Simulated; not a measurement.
**Calculated with an electronic-structure code: NbN, relaxation**

Run with:

```bash
dft run input.yaml --threads 2 --pin off --max-ram 3584MiB --backend cpu --events-out ev --progress --plain --runs-dir out
```

Input:

```yaml
crystal:
  lattice:
    - [0.0, 2.20342656, 2.20342656]
    - [2.20342656, 0.0, 2.20342656]
    - [2.20342656, 2.20342656, 0.0]
  atoms:
    - { symbol: Nb, position: [0.0, 0.0, 0.0] }
    - { symbol: "N", position: [0.5, 0.5, 0.5] }
kpoints:
  mp_grid: { grid: [9, 9, 9], shift: [0, 0, 0] }
magnetization:
  noncollinear: true
  spin_orbit: true
scf:
  occupations: { method: fermi_dirac }
  lower_state_search: "off"
hamiltonian:
  pseudopotentials: { kind: paw_fr }
  xc: pbe
  hubbard:
    projectors: all-electron-ortho-atomic
    sites: [{ species: Nb, l: d, u: 2.06, j: 0.72 }]
basis:
  ecutwfc: 420
  fft_grid_basis: typed
relax:
  max_steps: 40
  cell: { p_target: 0.0 }
  f_tol: 0.03
output:
  forces: true
  stress: true
  eigenvalues: true
  bader: true
  populations: true
  elf: true
  write_potential: true
  volumetric_format: npy
  dos:
    e_range: [-12, 8]
    de: 0.05
    projected: { site_lists: { "N": ["N"], Nb: [Nb] } }
    method: { smearing: { sigma: 0.1, scheme: gaussian } }
checkpoint:
  read: saved_state
```

Origin of the cell: a known structure type with other elements, at an estimated volume, so it need not be a known compound.

The smearing width isn't typed, so it takes its default of 0.1 eV.

The saved state is a converged single point of the same cell.

Output (shortened):

```
SCF iter   1: F=—  HF=-4937.652992 eV  Δρ=2.89e-3  dr2=4.17e-4  dr2_m=0.00e0 (ungated)  |M|=0.00e0 ∫|m|=0.00e0 μB
SCF iter   2: F=—  HF=-4937.653427 eV  Δρ=1.94e-3  dr2=8.56e-5  dr2_m=0.00e0 (ungated)  |M|=0.00e0 ∫|m|=0.00e0 μB
SCF iter   3: F=—  HF=-4937.653708 eV  Δρ=1.26e-3  dr2=2.84e-5  dr2_m=0.00e0 (ungated)  |M|=0.00e0 ∫|m|=0.00e0 μB
SCF iter   4: F=—  HF=-4937.653931 eV  Δρ=1.60e-4  dr2=5.88e-7  dr2_m=0.00e0 (ungated)  |M|=0.00e0 ∫|m|=0.00e0 μB
SCF iter   5: F=-4937.653935 eV  HF=-4937.653935 eV  Δρ=1.63e-5  dr2=6.90e-9  dr2_m=0.00e0 (ungated)  |M|=0.00e0 ∫|m|=0.00e0 μB
relax step   1: F+E_penalty+E_count = -4937.653935 eV  Δ(F+E_penalty+E_count) = +0.000e0 eV  max|allowed force component| = 0.0 eV/Å  Δτ_max = 0.0000 Å  P = +4.094 GPa  Ω = 21.396 Å³  (5 SCF […]
relax step   2: F+E_penalty+E_count = -4937.656116 eV  Δ(F+E_penalty+E_count) = -2.181e-3 eV  max|allowed force component| = 0.0 eV/Å  Δτ_max = 0.0000 Å  P = -1.274 GPa  Ω = 21.765 Å³  energy […]
relax step   3: F+E_penalty+E_count = -4937.656711 eV  Δ(F+E_penalty+E_count) = -5.944e-4 eV  max|allowed force component| = 0.0 eV/Å  Δτ_max = 0.0000 Å  P = -0.026 GPa  Ω = 21.676 Å³  energy […]
relax step   4: F+E_penalty+E_count = -4937.657552 eV  Δ(F+E_penalty+E_count) = -8.408e-4 eV  max|allowed force component| = 0.0 eV/Å  Δτ_max = 0.0000 Å  P = +0.029 GPa  Ω = 21.676 Å³  stress off target by 2.90e-2 GPa […]
SCF 4 converged in 5 iterations: F = -4937.657552 eV  dr2 = 9.62e-12
basis re-selected at this cell: Δ(F+E_penalty+E_count) = -8.408e-4 eV, ΔP = +0.055 GPa vs the last step (what re-selecting the basis moved, of the pressure what is left beyond the Pulay corre […]
SCF converged after 5 iterations
Magnetization: |M| = 0.0000 μB,  M = (+0.0000, +0.0000, +0.0000) μB
Absolute magnetization: 0.0000 μB (∫|m|)
  site 0: m = (+0.0000, +0.0000, +0.0000) μB, |m| = 0.0000 μB  (R = 0.91 Å)
  site 1: m = (+0.0000, +0.0000, +0.0000) μB, |m| = 0.0000 μB  (R = 0.91 Å)
Free energy (F): -4937.657552 eV
Harris-Foulkes:  -4937.657552 eV  (|F-HF|=3.64e-12)
Internal energy: -4937.625984 eV  (E = F + TS)
E sigma→0 (E₀):  -4937.641768 eV
Entropy (-TS):   -0.031568 eV (-15.784 meV/atom)
Fermi energy:    20.058359 eV
--- Per-component energies (eV) ---
  E_band       = -17.815340
  E_kinetic    = 527.220745
  E_local      = -737.443921  (includes V_loc(G=0)·N_el)
  E_nonlocal   = 163.534080
  E_hartree    = 222.554669
  E_xc         = -236.856314
  E_vxc        = -291.111699  (∫ρ·V_xc dr)
  E_hubbard    = 1.568453  (on-site DFT+U / exact-exchange correction)
  E_vhub       = 0.514235  (the Hubbard potential's part of the band-sum identity)
  E_paw        = -3200.864305  (= ΣΔE_a)
  E_vpaw       = -125.638186  (= ΣTr[D̂ρ^β])
  E_aug_tail   = 0.000087  (compensation charges beyond the density's cutoff)
  E_ewald      = -1677.339478
  E_smearing   = -0.031568  (= −TS)
  Σ components = -4937.657552   (vs F -4937.657552, Δ=0.00e0)
--- DFT+U+J on-site energies (Liechtenstein; fll double counting; per corrected site; eV) ---
  site 0 (l=d): U=2.0600  J=0.7200  Tr N=3.9144  E_int=11.970141  E_dc=10.401688  E_U=1.568453
--- Hubbard shell moments (per corrected site; Tr N, ν in electrons; μ in μ_B) ---
  shell 0: Tr N=3.9144  μ_S=(+0.0000, +0.0000, -0.0000)  μ_L=(-0.0000, -0.0000, +0.0000)  μ=(+0.0000, +0.0000, -0.0000)  ν=0.0260 (axis n/a)
--- Forces (eV/Å), atoms counted from 1 ---
  atom   1  Nb     0.000000    -0.000000    -0.000000
  atom   2  N      0.000000    -0.000000    -0.000000
  max |Σ_I F_I| component: 0.0 eV/Å
--- Stress (GPa, compression-positive) ---
        0.029037      -0.000000      -0.000000
       -0.000000       0.029037      -0.000000
       -0.000000      -0.000000       0.029037
  P = ⅓ Tr σ = 0.0290 GPa (0.290 kbar)
Occupation matrices written to <dir>
--- Relaxed structure (3 steps of the walk, 3 accepted, 1 SCFs on fresh bases) ---
  F+E_penalty+E_count = -4937.657552 eV   max|allowed force component| = 0.0 eV/Å   (the final SCF, on the basis selected at the relaxed cell)
  cell:  # Å, volume = 21.6761 Å³
    - [0.0, 2.213011, 2.213011]
    - [2.213011, 0.0, 2.213011]
    - [2.213011, 2.213011, 0.0]
  atoms:
    - { symbol: Nb, position: [0.0, 0.0, 0.0] }
    - { symbol: N, position: [0.5, 0.5, 0.5] }
--- Löwdin populations: 2 sites ---
  site symbol       q [e]
     0     Nb     12.2786
     1      N      5.6549
  spilling = 0.003696 (of n_electrons = 18.000000)
--- Bader charges: 2 sites ---
  site symbol  charge [e]  shift [e]  m_x [muB]  m_y [muB]  m_z [muB]
     0     Nb      1.7750     0.0012     0.0000     0.0000     0.0000
     1      N     -1.7750     0.0012     0.0000     0.0000     0.0000
  estimated error of the sums over rays = 4.7e-4 e
```

The starting structure.

Space group Fm-3m (No. 225); the run's cell has a = 3.116 Å, b = 3.116 Å, c = 3.116 Å, α = 60.00°, β = 60.00°, γ = 60.00°. Shortest distances: N–Nb 2.20 Å, Nb–Nb 3.12 Å, N–N 3.12 Å.

The relaxed structure.

Space group Fm-3m (No. 225); the run's cell has a = 3.130 Å, b = 3.130 Å, c = 3.130 Å, α = 60.00°, β = 60.00°, γ = 60.00°. Shortest distances: N–Nb 2.21 Å, Nb–Nb 3.13 Å, N–N 3.13 Å.

| Quantity | Value |
| --- | --- |
| Free energy lowered by | 1.8 meV/atom |
| Volume change | 1.31 % |
| Final pressure | 0.03 GPa |
| Relaxation steps listed | 4 |

Caveats: no moments, though an odd count or open d shells may carry them; the relaxation held the start's symmetry, so the end may be a saddle point.

The run took 21 s on 2 threads of Arm Neoverse V2, on a shared host, peak memory 0.43 GiB, from a saved density.
